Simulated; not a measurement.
# K3IO: energy and stress against strain

Computed with an electronic-structure code (DFT LDA, scalar-relativistic, plane waves, PAW, unless a step's input says otherwise).

### Step 1. The structure to begin with

The structure is cubic, space group Pm-3m (No. 221). The conventional cell has a = 5.283 Å, b = 5.283 Å, c = 5.283 Å, α = 90.00°, β = 90.00°, γ = 90.00°. K (site symmetry 4/mmm) has 2 O at 2.64 Å and 4 I at 3.74 Å as nearest neighbours. I (site symmetry m-3m) has 12 K at 3.74 Å as nearest neighbours. Around O (site symmetry m-3m) lie 6 K at 2.64 Å.

Structure file:

```
CELL_PARAMETERS angstrom
5.28300 0.00000 0.00000
0.00000 5.28300 0.00000
0.00000 0.00000 5.28300
ATOMIC_POSITIONS crystal
K 0.50000 0.00000 0.00000
K 0.00000 0.50000 0.00000
K 0.00000 0.00000 0.50000
I 0.50000 0.50000 0.50000
O 0.00000 0.00000 0.00000
```

The structure comes from the Crystallography Open Database.

### Step 2. A first look on a coarse mesh

Input file input.yaml:

```yaml
crystal:
  lattice:
    - [5.283, 0.0, 0.0]
    - [0.0, 5.283, 0.0]
    - [0.0, 0.0, 5.283]
  atoms:
    - { symbol: K, position: [0.5, 0.0, 0.0] }
    - { symbol: K, position: [0.0, 0.5, 0.0] }
    - { symbol: K, position: [0.0, 0.0, 0.5] }
    - { symbol: I, position: [0.5, 0.5, 0.5] }
    - { symbol: O, position: [0.0, 0.0, 0.0] }
basis:
  ecutwfc: 420
kpoints:
  mp_grid: { grid: [4, 4, 4] }
hamiltonian:
  xc: lda
scf:
  occupations: { method: gaussian, width: 0.1 }
output:
  forces: true
  stress: true
  eigenvalues: true
```

**Question.** How long does this run take on 1 thread of an Arm CPU, shared host, and how much memory does it need?

About 6 s, with a peak of 0.35 GiB.
